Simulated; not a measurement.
Computed with an electronic-structure code, DFT PBE, scalar-relativistic, plane waves, PAW. All cells share a 420 eV cutoff and Γ-centred k meshes spaced at most about 0.3 Å⁻¹ (about 0.25 or finer for metals, 2π included). No spin polarisation.

Temperature and zero-point effects are left out.

Two relaxed structures of Mg₇Cl:

A.

```xyz
8
Lattice="0.0000 4.5430 4.5430 4.5430 0.0000 4.5430 4.5430 4.5430 0.0000" Properties=species:S:1:pos:R:3 pbc="T T T"
Mg    0.0000    2.2715    2.2715
Mg    4.5430    2.2715    2.2715
Mg    2.2715    0.0000    2.2715
Mg    2.2715    4.5430    2.2715
Mg    2.2715    2.2715    0.0000
Mg    2.2715    2.2715    4.5430
Mg    4.5430    4.5430    4.5430
Cl    0.0000    0.0000    0.0000
```

B.

```xyz
8
Lattice="0.0000 5.7341 5.7341 5.7341 0.0000 5.7341 5.7341 5.7341 0.0000" Properties=species:S:1:pos:R:3 pbc="T T T"
Mg    8.6147    5.7341    5.7341
Mg    2.8535    5.7341    5.7341
Mg    5.7341    8.6147    5.7341
Mg    5.7341    2.8535    5.7341
Mg    5.7341    5.7341    8.6147
Mg    5.7341    5.7341    2.8535
Mg    5.7341    5.7341    5.7341
Cl    0.0000    0.0000    0.0000
```

Question: Which form is favoured at zero pressure, and by what margin per atom?

Answer: A is lower, by 0.68 eV/atom. A has space group Fm-3m (No. 225), 23.4 Å³/atom and no gap on its mesh; B has space group Fm-3m (No. 225), 47.1 Å³/atom and no gap. Counting Mg atoms around Cl (those within 1.25 times the shortest such distance or 1.15 times the sum of covalent radii, 1.27 where that leaves under three; the shortest distance is added where it exceeds 1.18 times the sum of covalent radii), A has Cl 12 from 3.2 Å and B has Cl 6. The denser one is the lower, and pressure would at first widen the difference. In A, Mg on a site of symmetry mmm is surrounded by 10 Mg at 3.21 Å and 2 Cl at 3.21 Å; around Mg on a site of symmetry m-3m lie 12 Mg at 3.21 Å; around Cl lie 12 Mg at 3.21 Å. In B, Mg on a site of symmetry 4mm is surrounded by 1 Cl at 2.85 Å and 1 Mg at 2.88 Å; Mg on a site of symmetry m-3m is surrounded by 6 Mg at 2.88 Å; Cl has 6 Mg at 2.85 Å. Both come from invented guesses.

Cells relaxed within their symmetry can be saddle points.
